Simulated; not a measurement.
Method: DFT PBE, scalar-relativistic, plane waves, PAW. All cells share a 420 eV cutoff and Γ-centred k meshes spaced about 0.3 Å⁻¹ or finer (0.25 for metals, 2π included). No spin polarisation.

All energies are static (0 K, no zero-point motion).

Compare these two cells of Tl2S, each relaxed at this level.

A.

```
CELL_PARAMETERS angstrom
2.89632 1.67219 3.21482
-2.89632 1.67219 3.21482
0.00000 -3.34439 3.21482
ATOMIC_POSITIONS crystal
Tl 0.20685 0.20685 0.20685
Tl 0.79315 0.79315 0.79315
S 0.50000 0.50000 0.50000
```

B.

```
CELL_PARAMETERS angstrom
0.00000 3.68761 3.68761
3.68761 0.00000 3.68761
3.68761 3.68761 0.00000
ATOMIC_POSITIONS crystal
Tl 0.25000 0.25000 0.25000
Tl 0.75000 0.75000 0.75000
S 0.50000 0.50000 0.50000
```

Question: Which would you expect to be lower, and how large is the difference?

Answer: A is lower, by 22 meV/atom. A has space group R-3m (No. 166), 31.1 Å³/atom and a gap of 0.64 eV on its mesh; B has the anti-fluorite type, space group Fm-3m (No. 225), 33.4 Å³/atom and no gap. Counting S atoms around Tl (those within 1.25 times the shortest such distance or 1.15 times the sum of covalent radii; a plus sign parts nearer from farther groups; the shortest distance is added where it is long for a bond), A has Tl 1+3 and B has Tl 4 from 3.2 Å. The denser one is the lower, and pressure would at first widen the difference. Both come from trial cells of a structure search, whose lowest cell (anti-cadmium iodide type, P-3m1, 33.6 Å³/atom) lies 93 meV/atom below the lower of the two. The part of the Crystallography Open Database at hand lists Tl2S in space groups No. 146, 164, 194; no cell shown has one of them.

These runs have no spin–orbit coupling, which can matter for Tl. Kohn–Sham gaps at this level usually fall short of measured ones. The missing spin–orbit coupling can work the other way here. The zero gap of Fm-3m may come from the functional, which often closes small gaps. Cells relaxed within their symmetry can be saddle points. Some structure types and database cells were kept out of the candidates from the start, so a known form may be missing.

Timing: 3 of the runs behind this (PBE cell relaxation; inputs of 3 atoms) took 13 to 42 s of wall time each, on one thread of AMD EPYC 9R45 (Zen 5). Launch command: `dft run input.yaml --threads 1 --pin off --max-ram 2560MiB --backend cpu --events-out ev --progress --plain --runs-dir out`. The hosts were shared with other jobs. The program was a development build.
